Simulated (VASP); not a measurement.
LiBr (strained rocksalt), r²SCAN single-point calculation: the unnamed code's output and VASP's

```xyz
2
Lattice="-0.0685 2.7396 2.7396 2.7396 -0.0685 2.7396 2.7396 2.7396 -0.0685" Properties=species:S:1:pos:R:3 pbc="T T T"
Li    0.0000    0.0000    0.0000
Br    2.7053    2.7053    2.7053
```

The unnamed code printed

```
SCF 1 converged in 6 iterations: F = -3001.454394 eV  dr2 = 2.43e-9
  greatest PAW one-centre occupation: 0.999 electrons in one spin orbital (limit 2), on the Li atom at site 0 (counted from 0), in its partial waves of l = 0
NSCF: frozen V_eff on 6 k-points
SCF converged after 6 iterations
Free energy (F): -3001.454394 eV
Harris-Foulkes:  -3001.454394 eV  (|F-HF|=1.36e-10)
Internal energy: -3001.454394 eV  (E = F + TS)
E sigma→0 (E₀):  -3001.454394 eV
Fermi energy:    1.610514 eV
--- Per-component energies (eV) ---
  E_band       = -111.079006
  E_kinetic    = 156.217626
  E_local      = -317.506682  (includes V_loc(G=0)·N_el)
  E_nonlocal   = 36.650043
  E_hartree    = 82.007537
  E_xc         = -262.098128
  E_vxc        = -130.627820  (∫ρ·V_xc dr)
  E_paw        = -2291.969265  (= ΣΔE_a)
  E_vpaw       = -26.572856  (= ΣTr[D̂ρ^β])
  E_aug_tail   = -0.000098  (compensation charges beyond the density's cutoff)
  E_vtau       = 6.746192  (kinetic-family band-sum trace: ∫τ·v_τ [+ j·A + Jᵃ·Aᵃ] dr)
  E_ewald      = -404.597232
  E_core_change = -0.158194  (= ΣΔE_core)
  E_smearing   = -0.000000  (= −TS)
  E_closure    = -0.000000  (closes the sum)
  Σ components = -3001.454394   (vs F -3001.454394, Δ=0.00e0)
--- Forces (eV/Å), atoms counted from 1 ---
  atom   1  Li    -0.00000000    -0.00000000     0.00000000
  atom   2  Br     0.00000000     0.00000000    -0.00000000
  max |Σ_I F_I| component: 3.11e-30 eV/Å
--- Stress (GPa, compression-positive) ---
       -0.919169       0.473117       0.473117
        0.473117      -0.919169       0.473117
        0.473117       0.473117      -0.919169
  P = ⅓ Tr σ = -0.9192 GPa (-9.192 kbar)
--- Band table (eV; the first three rows and the last of 65) ---
  k-point 0: bands = ["-44.2461", "-12.3477", "1.3915", "1.3915", "1.6105", "7.1567", "12.4770", "12.4770", "13.0808"]
  k-point 1: bands = ["-44.2460", "-12.2868", "0.8683", "1.3580", "1.5423", "7.6711", "11.8660", "12.4327", "12.8204"]
  k-point 2: bands = ["-44.2457", "-12.1331", "-0.1768", "1.2814", "1.4317", "8.2087", "11.4219", "11.6597", "11.8875"]
  k-point 64: bands = ["-44.2451", "-11.8277", "-1.3021", "1.0798", "1.0798", "7.6924", "10.1383", "10.1383", "14.3236"]
```

Each program uses its own PAW datasets. VASP's cell holds 10 valence electrons and the unnamed code's 10. The unnamed code's stress includes a Pulay correction; VASP's doesn't.

Q: What does VASP give for the same cell and level of theory?

A: gap between bands v and c 5.61 eV; least direct gap 5.61 eV; pressure -1.3 GPa.

From OUTCAR

```
k-points           NKPTS =     65   k-points in BZ     NKDIM =     65   number of bands    NBANDS=     12

   NELECT =      10.0000    total number of electrons

   dimension x,y,z NGX =    30 NGY =   30 NGZ =   30
   dimension x,y,z NGXF=    60 NGYF=   60 NGZF=   60

  energy-cutoff  :      520.00
  volume of cell :       42.66
      direct lattice vectors                 reciprocal lattice vectors
    -0.068489126  2.739565044  2.739565044    -0.175805329  0.180313158  0.180313158
     2.739565044 -0.068489126  2.739565044     0.180313158 -0.175805329  0.180313158
     2.739565044  2.739565044 -0.068489126     0.180313158  0.180313158 -0.175805329

 k-points in reciprocal lattice and weights: KPOINTS created by Atomic Simulation Env
   0.00000000  0.00000000  0.00000000       0.002
   0.12500000  0.00000000  0.00000000       0.012
   0.25000000  0.00000000  0.00000000       0.012
   0.37500000 -0.00000000 -0.00000000       0.012
   0.50000000  0.00000000  0.00000000       0.006
   0.12500000  0.12500000  0.00000000       0.012
   0.25000000  0.12500000 -0.00000000       0.023
   0.37500000  0.12500000  0.00000000       0.023
   ...

 E-fermi :  -0.0127

 k-point     1 :       0.0000    0.0000    0.0000
  band No.  band energies     occupation
      1     -46.0256      2.00000
      2     -14.0511      2.00000
      3      -0.3075      2.00000
      4      -0.3075      2.00000
      5      -0.0879      2.00000
      6       5.5190      0.00000
      7      10.7672      0.00000
      8      10.7672      0.00000
      9      11.3685      0.00000
     10      13.0801      0.00000
     11      13.0801      0.00000
     12      13.1401      0.00000

 k-point     2 :       0.1250    0.0000    0.0000
  band No.  band energies     occupation
      1     -46.0254      2.00000
      2     -13.9908      2.00000
      3      -0.8246      2.00000
      4      -0.3408      2.00000
      5      -0.1559      2.00000
      6       6.0199      0.00000
      7      10.1632      0.00000
      8      10.7192      0.00000
      9      11.1021      0.00000
     10      11.8844      0.00000
     11      12.1778      0.00000
     12      13.4713      0.00000

 k-point     3 :       0.2500    0.0000    0.0000
  band No.  band energies     occupation
      1     -46.0250      2.00000
      2     -13.8388      2.00000
      3      -1.8614      2.00000
      4      -0.4167      2.00000
      5      -0.2660      2.00000
      6       6.5198      0.00000
      7       9.6985      0.00000
      8       9.9363      0.00000
      9      10.2119      0.00000
     10      12.6283      0.00000
     11      13.1568      0.00000
     12      13.8689      0.00000

 k-point     4 :       0.3750   -0.0000   -0.0000
  band No.  band energies     occupation
      1     -46.0247      2.00000
      2     -13.6765      2.00000
      3      -2.7126      2.00000
      4      -0.4869      2.00000
      5      -0.3654      2.00000
      6       6.3313      0.00000
      7       8.8764      0.00000
      8       9.1575      0.00000
      9      11.5205      0.00000
     10      14.2978      0.00000
     11      14.3170      0.00000
     12      14.9610      0.00000

 k-point     5 :       0.5000    0.0000    0.0000
  band No.  band energies     occupation
      1     -46.0246      2.00000
      2     -13.6057      2.00000
      3      -3.0331      2.00000
      4      -0.5145      2.00000
      5      -0.4046      2.00000
      6       6.1818      0.00000
      7       8.5914      0.00000
      8       8.8867      0.00000
      9      12.3996      0.00000
     10      14.8257      0.00000
     11      15.8598      0.00000
     12      16.2249      0.00000

 k-point     6 :       0.1250    0.1250    0.0000
  band No.  band energies     occupation
      1     -46.0253      2.00000
      2     -13.9673      2.00000
      3      -0.7423      2.00000
      4      -0.5002      2.00000
      5      -0.3259      2.00000
      6       6.2804      0.00000
      7       9.9662      0.00000
      8      10.4258      0.00000
      9      10.9557      0.00000
     10      11.2685      0.00000
     11      13.7915      0.00000
     12      13.9769      0.00000

 k-point     7 :       0.2500    0.1250   -0.0000
  band No.  band energies     occupation
      1     -46.0250      2.00000
      2     -13.8420      2.00000
      3      -1.5788      2.00000
      4      -0.5792      2.00000
      5      -0.4714      2.00000
      6       7.0172      0.00000
      7       9.3194      0.00000
      8       9.4427      0.00000
      9      10.8411      0.00000
     10      11.7117      0.00000
     11      13.9097      0.00000
     12      14.5656      0.00000

 ...

  Total       -0.3394876     -0.3394876     -0.3394876      0.1400026      0.1400026      0.1400026
  in kB      -12.7489619    -12.7489619    -12.7489619      5.2575950      5.2575950      5.2575950
  external PRESSURE =     -12.7489619 kB  Pullay stress =       0.0000000 kB

 POSITION                                       TOTAL-FORCE (eV/Angst)
 -----------------------------------------------------------------------------------
      0.00000      0.00000      0.00000         0.000000      0.000000      0.000000
      2.70532      2.70532      2.70532        -0.000000     -0.000000     -0.000000
 -----------------------------------------------------------------------------------
    total drift:                               -0.000000     -0.000000      0.000000

  FREE ENERGIE OF THE ION-ELECTRON SYSTEM (eV)
  ---------------------------------------------------
  free  energy   TOTEN  =       -19.1388923504 eV

  energy  without entropy=      -19.1388923504  energy(sigma->0) =      -19.13889235
```

Run time: the r2SCAN single point behind this (2 atoms in its input) took 2.1 min of wall time on one MPI rank of Intel Xeon Platinum 8488C. Launch command: `mpirun -np 1 vasp_std`. The host was shared, so the time is rough.
